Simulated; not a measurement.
Level of theory: DFT PBE, scalar-relativistic, plane waves, PAW. Settings: cutoff 420 eV, Γ-centred meshes spaced at most about 0.3 Å⁻¹, and about 0.25 Å⁻¹ or finer for metals (2π included), Gaussian smearing. No spin polarisation.

All energies are static (0 K, no zero-point motion).

Two relaxed structures of Cd3Te2O:

A.

```
Cd Te O
1.0
     4.00618    0.00000    0.00000
    -2.00309    3.46945    0.00000
     0.00000    0.00000    9.94322
Cd Te O
3 2 1
Cartesian
  0.0000 0.0000 4.9716
  0.0000 2.3130 1.1360
  2.0031 1.1565 8.8072
  0.0000 2.3130 6.8639
  2.0031 1.1565 3.0793
  0.0000 0.0000 0.0000
```

B.

```
Cd Te O
1.0
     7.47169    0.00000    0.00000
    -3.73585    6.47067    0.00000
     0.00000    0.00000    4.09872
Cd Te O
3 2 1
Direct
  0.50000 0.00000 0.50000
  0.50000 0.50000 0.50000
  0.00000 0.50000 0.50000
  0.66667 0.33333 0.00000
  0.33333 0.66667 0.00000
  0.00000 0.00000 0.00000
```

Question: Which would you expect to be lower, and how large is the difference?

Answer: A is lower, by 0.76 eV/atom. A has space group P-3m1 (No. 164), 23.0 Å³/atom and no gap on its mesh; B has space group P6/mmm (No. 191), 33.0 Å³/atom and no gap. Counting O or Te atoms around Cd (for each partner element, those within 1.25 times its shortest distance or 1.15 times the sum of covalent radii, where it is the nearest in units of that sum or under 1.3; a plus sign parts groups by distance over the sum of covalent radii; a slash parts the counts of unlike sites), A has Cd 3+3/6 and B has Cd 4. The denser one is the lower, and pressure would at first widen the difference. Both come from invented guesses.

These runs have no spin–orbit coupling, which can matter for Te. The zero gap of P6/mmm may come from the functional, which often closes small gaps. Cells relaxed within their symmetry can be saddle points.
